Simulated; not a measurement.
Level of theory: DFT PBE, scalar-relativistic, plane waves, PAW. All cells share a 420 eV cutoff and Γ-centred k meshes spaced at most about 0.3 Å⁻¹ (about 0.25 or finer for metals, 2π included). No spin polarisation.

Each guess is relaxed in cell and atoms at zero pressure, on a coarse mesh first where it starts far from rest and then on a converged one. The steps can't lower the symmetry of the start, but it can rise. Energies are static (0 K, no zero-point motion).

Two unrelaxed guesses for Nb2GaP3:

A.

```
Nb Ga P
1.0
     4.16357    0.00000    0.00000
    -2.08178    3.60575    0.00000
     0.00000    0.00000    8.17853
Nb Ga P
2 1 3
Direct
  0.33333 0.66667 0.24782
  0.33333 0.66667 0.75218
  0.66667 0.33333 0.00000
  0.66667 0.33333 0.50000
  0.00000 0.00000 0.00000
  0.00000 0.00000 0.50000
```

B.

```
Nb Ga P
1.0
     3.72364    0.00000    0.00000
    -1.86182    3.22477    0.00000
     0.00000    0.00000    9.14266
Nb Ga P
2 1 3
Direct
  0.33333 0.66667 0.67014
  0.66667 0.33333 0.32986
  0.00000 0.00000 0.00000
  0.00000 0.00000 0.50000
  0.33333 0.66667 0.15613
  0.66667 0.33333 0.84387
```

Question: Do they relax into the same structure? If not, which is lower?

Answer: No. B ends lower, by 0.60 eV/atom. A: P-6m2 at 20.5 Å³/atom → P-6m2 at 16.0 Å³/atom; B: P-3m1 at 18.3 Å³/atom → P-3m1 at 17.0 Å³/atom. Counting P atoms around Ga and Nb (those within 1.25 times the shortest such distance or 1.15 times the sum of covalent radii; a plus sign parts nearer from farther groups), the end of A has Nb 6+3, Ga 3 and the end of B has Nb 6, Ga 6. The end of A holds P–P nets (shortest 2.41 Å); in the end of B the shortest P–P distance is 3.57 Å. End of A. Conventional cell: a = 4.178 Å, c = 6.340 Å. Nb has 1 Nb at 2.70 Å, 6 P at 2.76 Å, 3 P at 3.02 Å and 3 Ga at 3.02 Å; Ga has 3 P at 2.41 Å, 6 Nb at 3.02 Å and 2 P at 3.17 Å; around P on its first site lie 3 P at 2.41 Å, 6 Nb at 2.76 Å and 2 Ga at 3.17 Å; 2 more sites not described. End of B. Conventional cell: a = 3.568 Å, c = 9.275 Å. Nb is surrounded by 3 P at 2.45 Å and 3 P at 2.65 Å; Ga has 6 P at 2.63 Å; P on a site of symmetry -3m has 6 Nb at 2.45 Å; 1 more site not described.

Ends held by symmetry can be saddle points.
